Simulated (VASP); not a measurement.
# BaO: relaxation of cell and atoms with PBE

Crystal: BaO.

```
Ba O
1.0
     4.46553    0.00000    0.00000
    -2.23277    3.86727    0.00000
     0.00000    0.00000    5.58162
Ba O
2 2
Direct
  0.33333 0.66667 0.25000
  0.66667 0.33333 0.75000
  0.66667 0.33333 0.25000
  0.33333 0.66667 0.75000
```

The cell was built by a generator and needn't be a form met in nature.

```yaml
Program: VASP 6.6.1
Task: relaxation of cell and atoms
Functional: PBE
Potentials_or_basis: VASP PAW PBE potentials, release 64 (Ba_sv, O)
Cutoff: 600 eV
k_mesh: 6 × 6 × 4
Occupations: fermi-dirac, width 0.02 eV
Spin: no spin polarisation
Dipole_correction: no
Further_INCAR_settings: ALGO = Fast; EDIFF = 1e-07; IBRION = 2; EDIFFG = -0.005; NSW = 80; ISIF = 3
```

```
Relaxed volume                         : 25.78 Å³/atom
Relaxed cell                           : a = 4.591 Å, b = 4.591 Å, c = 5.647 Å, α = 90.00°, β = 90.00°, γ = 120.00°
Space group after relaxing (to 0.05 Å) : P6_3/mmc (No. 194)
Energy gained by relaxing              : 22.6 meV/atom
Ionic steps                            : 8
Pressure after relaxing                : 0.0 GPa
Band gap on the k mesh                 : 2.27 eV, indirect (least direct gap 2.28 eV)
```

Step by step:
| step | energy change (eV) | largest force (eV/Å) | pressure (GPa) | volume (Å³) |
| --- | --- | --- | --- | --- |
| 1 | 0.0000 | 0.0000 | 4.37 | 96.39 |
| 2 | -0.0779 | 0.0000 | -1.35 | 105.85 |
| 3 | -0.0891 | 0.0000 | -0.03 | 103.19 |
| 4 | -0.0891 | 0.0000 | -0.11 | 103.33 |
| 5 | -0.0899 | 0.0000 | -0.08 | 103.29 |
| 6 | -0.0902 | 0.0000 | -0.05 | 103.24 |
| 7 | -0.0902 | 0.0000 | -0.05 | 103.24 |
| 8 | -0.0902 | 0.0000 | 0.02 | 103.10 |

Final structure:
```
CELL_PARAMETERS angstrom
4.59141 0.00000 0.00000
-2.29571 3.97628 0.00000
0.00000 0.00000 5.64742
ATOMIC_POSITIONS crystal
Ba 0.33333 0.66667 0.25000
Ba 0.66667 0.33333 0.75000
O 0.66667 0.33333 0.25000
O 0.33333 0.66667 0.75000
```

Levels at points of the mesh, in eV from the valence-band top:
| k point | band 14 | band 15 | band 16 | band 17 | band 18 | band 19 |
| --- | --- | --- | --- | --- | --- | --- |
| (0.00, 0.00, 0.00) | -0.94 | -0.31 | -0.01 | 2.27 | 4.70 | 4.70 |
| (0.50, 0.00, 0.00) | -0.43 | -0.27 | -0.23 | 3.47 | 3.60 | 3.72 |
| (0.00, 0.00, 0.50) | -1.23 | -1.18 | -1.18 | 3.67 | 3.67 | 6.18 |
| (0.50, 0.00, 0.50) | -0.98 | -0.42 | -0.42 | 3.91 | 3.91 | 5.89 |

Run time: 4 min on 1 thread of Intel(R) Xeon(R) Platinum 8488C (Sapphire Rapids), with other jobs on the host, peak memory 0.27 GiB.

Caveat: spin-orbit coupling is left out, which moves the levels of the heavy elements. A k mesh can miss the band edges.
